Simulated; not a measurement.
## Guessed and relaxed cells of In2PtSe5

This trial cell of In2PtSe5 was written down by chemical analogy (P-3m1, No. 164). Its size is a guess.

start:

Space group P-3m1 (No. 164). a = 3.900 Å, b = 3.900 Å, c = 15.050 Å, α = 90.00°, β = 90.00°, γ = 120.00°
| atom | site | symmetry | x | y | z |
| --- | --- | --- | --- | --- | --- |
| In | 2d | 3m. | 0.3333 | 0.6667 | 0.6250 |
| Pt | 1a | -3m. | 0.0000 | 0.0000 | 0.0000 |
| Se | 2d | 3m. | 0.6667 | 0.3333 | 0.0870 |
| Se | 2d | 3m. | 0.6667 | 0.3333 | 0.7200 |
| Se | 1b | -3m. | 0.0000 | 0.0000 | 0.5000 |

Level of theory: DFT PBE, scalar-relativistic, plane waves, PAW. Cutoff 420 eV, Gaussian smearing, Γ-centred meshes. Cell and atoms relax first on a coarse mesh, the cell is then made exact in the group found at 0.06 to 0.08 Å, and last on a converged mesh; the steps can't lower the symmetry of their start. No spin polarisation.

end:

Space group P-3m1 (No. 164). a = 3.903 Å, b = 3.903 Å, c = 16.594 Å, α = 90.00°, β = 90.00°, γ = 120.00°
| atom | site | symmetry | x | y | z |
| --- | --- | --- | --- | --- | --- |
| In | 2d | 3m. | 0.3333 | 0.6667 | 0.6146 |
| Pt | 1a | -3m. | 0.0000 | 0.0000 | 0.0000 |
| Se | 2d | 3m. | 0.6667 | 0.3333 | 0.0737 |
| Se | 2d | 3m. | 0.6667 | 0.3333 | 0.6990 |
| Se | 1b | -3m. | 0.0000 | 0.0000 | 0.5000 |

The symmetry stays P-3m1 (No. 164). The volume per atom grows by 10.4 %, from 24.8 to 27.4 Å³. The shortest distance goes from 2.60 Å (Pt–Se) to 2.56 Å (Pt–Se). The ratio c/a of the conventional cell changes by a factor of 1.10.

```yaml
Volume_per_atom: 27.4 Å³
Density: 6.2 g/cm³
Energy_over_the_elements: −0.43 eV/atom
Gap_on_the_12×12×2_mesh_of_the_8-atom_cell: 0.02 eV by band count, less than the smearing, so the run treats it as a metal
```

Formation energies are uncorrected and refer to the elements' standard structures at the same level. Whether it is stable depends on the other phases of the system, which aren't compared here.

The last run used Gaussian smearing of 0.10 eV. No dispersion correction is applied, so the spacing and binding between layers, chains or molecules are poorly described. Spin–orbit coupling, which can matter for Pt, is left out. The reference form of Se is held partly by dispersion forces, which this level lacks. A later test with randomly moved atoms ended 7 meV/atom lower on a coarse mesh, in P1 at a loose tolerance, which is no clear verdict on its stability. Small gaps are read on the mesh alone, and bands can cross between its points.

Wall-clock times with 8 atoms in the input, where recorded: PBE single point (2 runs), 22 s each; PBE cell relaxation (3 runs), 9.6 s to 4 min each. They ran on one thread of Intel Xeon 6975P-C (Granite Rapids). Launch command: `dft run input.yaml --threads 1 --pin off --max-ram 2560MiB --backend cpu --events-out ev --progress --plain --runs-dir out`. This isn't a like-for-like benchmark. The hosts were shared with other jobs. The program was a development build.
